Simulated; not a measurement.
Computed with an electronic-structure code, DFT PBE, scalar-relativistic, plane waves, PAW. All cells share a 420 eV cutoff and Γ-centred k meshes spaced about 0.3 Å⁻¹ or finer (0.25 for metals, 2π included). No spin polarisation.

All energies are static (0 K, no zero-point motion).

Compare these two cells of Ru2C, each relaxed at this level.

1.

```
Ru C
1.0
     2.78617    0.00000    0.00000
    -1.39308    2.41289    0.00000
     0.00000    0.00000    9.98295
Ru C
4 2
Direct
  0.33333 0.66667 0.38755
  0.33333 0.66667 0.11245
  0.66667 0.33333 0.61245
  0.66667 0.33333 0.88755
  0.66667 0.33333 0.25000
  0.33333 0.66667 0.75000
```

2.

```
Ru C
1.0
     4.93494    0.00000    0.00000
     0.00000    5.63392    0.00000
     0.00000    0.00000    4.97465
Ru C
8 4
Direct
  0.24371 0.10705 0.07456
  0.75629 0.10705 0.42544
  0.25629 0.39295 0.57456
  0.74371 0.39295 0.92544
  0.24371 0.89295 0.57456
  0.75629 0.89295 0.92544
  0.25629 0.60705 0.07456
  0.74371 0.60705 0.42544
  0.50000 0.14542 0.75000
  0.00000 0.35458 0.25000
  0.50000 0.85458 0.25000
  0.00000 0.64542 0.75000
```

**Question.** Which is lower in energy, and by how much?

**Answer.** Cell 2 is lower, by 30 meV/atom. Cell 1 has the anti-2H molybdenite type, space group P6_3/mmc (No. 194), 11.2 Å³/atom and no gap on its mesh; cell 2 has space group Pbcn (No. 60), 11.5 Å³/atom and no gap. Even the lower one lies +0.31 eV/atom against the reference forms of the elements (uncorrected), so neither is stable at this level. In cell 1, around Ru lie 3 C at 2.11 Å and 10 Ru at 2.75–2.79 Å; C is surrounded by 6 Ru at 2.11 Å. In cell 2, Ru has 3 C at 2.04–2.09 Å and 12 Ru at 2.76–3.07 Å; C has 6 Ru at 2.04–2.09 Å. Both come from trial cells of a structure search.

Trial moments fell under 0.15 μB along the way in P6_3/mmc and Pbcn; another start might hold them. With atoms moved at random, cell 2 came back. Cell 1 had no clear such test and can be a saddle point.

Wall times with 6 to 12 atoms in the input, where recorded: PBE single point (2 runs), 15 s to 2.1 min each; PBE cell relaxation (2 runs), 86 s to 7.4 min each. They ran on one thread of Intel Xeon Platinum 8259CL (Skylake/Cascade Lake). Launch command: `dft run input.yaml --threads 1 --pin off --max-ram 2560MiB --backend cpu --events-out ev --progress --plain --runs-dir out`. Each time covers all that its run computed. The hosts were shared, so the times are rough. The program was a development build.
